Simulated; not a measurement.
Computed with an electronic-structure code, DFT PBE, scalar-relativistic, plane waves, PAW, and for the lanthanide a 4f-in-core norm-conserving potential. Settings: cutoff 660 eV, Γ-centred meshes spaced at most about 0.3 Å⁻¹, and about 0.25 Å⁻¹ or finer for metals (2π included), Gaussian smearing. No spin polarisation.

All energies are static (0 K, no zero-point motion).

Compare these two cells of Na₄PrF, each relaxed at this level.

1. Space group Immm (No. 71), orthorhombic, a = 3.431 Å, b = 9.930 Å, c = 10.668 Å. Na is surrounded by 1 F at 2.21 Å, 6 Na at 3.08–3.43 Å, 2 F at 4.08 Å and 3 Pr at 4.09–4.11 Å; Pr has 2 Pr at 3.43 Å and 12 Na at 4.09–4.11 Å; around F lie 4 Na at 2.21 Å.

2. Space group R-3m (No. 166), trigonal, a = 3.519 Å, c = 47.737 Å. Around Na on its first site lie 6 Na at 3.52 Å, 3 Pr at 3.82 Å and 3 Na at 3.95 Å; Na on its second site is surrounded by 3 F at 2.43 Å, 9 Na at 3.35–3.52 Å and 3 Na at 3.95 Å; Pr is surrounded by 6 Pr at 3.52 Å and 6 Na at 3.82 Å; around F lie 6 Na at 2.43 Å.

Question: Which would you expect to be lower, and how large is the difference?

Answer: Cell 2 is lower, by 163 meV/atom. Cell 1 has space group Immm (No. 71), 30.3 Å³/atom and no gap on its mesh; cell 2 has space group R-3m (No. 166), 28.4 Å³/atom and no gap. Counting Na or Pr atoms around F (for each partner element, those within 1.25 times its shortest distance or 1.15 times the sum of covalent radii, where it is the nearest in units of that sum or under 1.3), cell 1 has F 4 and cell 2 has F 6. The denser one is the lower, and pressure would at first widen the difference. Both come from invented guesses.

Cells relaxed within their symmetry can be saddle points.

The lanthanide is trivalent by construction, without f bands, f moments or other valences.
